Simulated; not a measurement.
**Kick test of a cell of YPO4**

The cell was found from a structure generator's guess, not taken from experiment.

The calculation used an electronic-structure code, DFT PBE, scalar-relativistic, plane waves, PAW. Plane waves to 420 eV, a k mesh through Γ of 8×8×8 on the computed 6-atom cell and Gaussian smearing (0.02 eV); no spin polarisation.

The cell below (6 atoms, space group I-42m (No. 121)) is relaxed within its symmetry.

```xyz
6
Lattice="-2.4578 2.4578 3.0214 2.4578 -2.4578 3.0214 2.4578 2.4578 -3.0214" Properties=species:S:1:pos:R:3 pbc="T T T"
Y     0.0000    0.0000    3.0214
P     0.0000    0.0000    0.0000
O     0.8874    0.8874   -0.9139
O    -1.5704    1.5704    3.9353
O     1.5704    1.5704    2.1075
O     1.5704   -1.5704    3.9353
```

For the test a repeat of it with 12 atoms (edges 4.61, 4.61, 7.79 Å) was strained at random (σ = 1.5 % a component), the atoms were moved at random (σ = 0.15 Å), and all was relaxed again on a coarse 4×4×2 mesh (in the run’s order of axes) with 0.10 eV smearing, with no symmetry imposed.

Q: What happens?

A: It returns, within 1 meV/atom of the unmoved cell on that mesh and with the same symmetry when read at 0.1 Å (C2 at 0.01 Å, so small strains and shifts remain). No instability shows in this cell; modes of other wave vectors, which need another repeat, aren't tested.

Wall time of the runs, where recorded: PBE single point (12 atoms), 16 s; PBE cell relaxation (2 runs, 6 to 12 atoms), 88 s to 3.2 min each. They ran on one thread of Arm Neoverse N1. This isn't a like-for-like benchmark. The hosts were shared, so the times are rough. The program was a development build.
